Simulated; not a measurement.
Theory: DFT PBE, scalar-relativistic, plane waves, PAW. Settings: cutoff 420 eV, Γ-centred meshes spaced at most about 0.3 Å⁻¹ (2π included), Gaussian smearing. No spin polarisation.

All energies are static (0 K, no zero-point motion).

Question: Which of these relaxed structures of Be2ZnO3 is the lowest in energy?
A. Space group Imm2 (No. 44), orthorhombic, a = 2.839 Å, b = 8.648 Å, c = 4.135 Å. Be is surrounded by 4 O at 1.65–1.70 Å; Zn has 4 O at 1.97–1.98 Å; around O on a site of symmetry m lie 3 Be at 1.66–1.70 Å and 1 Zn at 1.98 Å; O on a site of symmetry mm2 is surrounded by 2 Be at 1.65 Å and 2 Zn at 1.97 Å.
B. Space group P-3m1 (No. 164), trigonal, a = 2.724 Å, c = 6.907 Å. Around Be lie 6 O at 1.86–1.89 Å; Zn is surrounded by 6 O at 2.11 Å; around O on a site of symmetry 3m lie 3 Be at 1.86 Å and 3 Zn at 2.11 Å; O on a site of symmetry -3m has 6 Be at 1.89 Å.
C. Space group P6_3mc (No. 186), hexagonal, a = 2.873 Å, c = 14.487 Å. Be on its first site is surrounded by 1 O at 1.62 Å and 3 O at 1.74 Å; around Be on its second site lie 1 O at 1.61 Å and 3 O at 1.75 Å; Zn has 4 O at 1.92–1.97 Å; O on its first site is surrounded by 1 Be at 1.62 Å and 3 Be at 1.75 Å; 2 more sites not described.

Answer: A. The next of these, C, lies 85 meV/atom higher. Counting O atoms around Be and Zn (those within 1.25 times the shortest such distance or 1.15 times the sum of covalent radii): A has Be 4, Zn 4; C has Be 4, Zn 4; B has Be 6, Zn 6. All come from invented guesses. Shaken at random and relaxed again, B falls into a cell with Be and Zn ordered on zinc blende sites, space group I-4m2 (No. 119), 0.41 eV/atom lower, so it is a saddle point or a shallow minimum. The lowest form computed isn't among them: it has Be and Zn ordered on wurtzite sites, space group Cmc2_1 (No. 36), 8.4 Å³/atom and lies 34 meV/atom below the best shown.

Cells without such a test can be saddle points. Some structure types and database cells were kept out of the candidates from the start, so a known form may be missing.
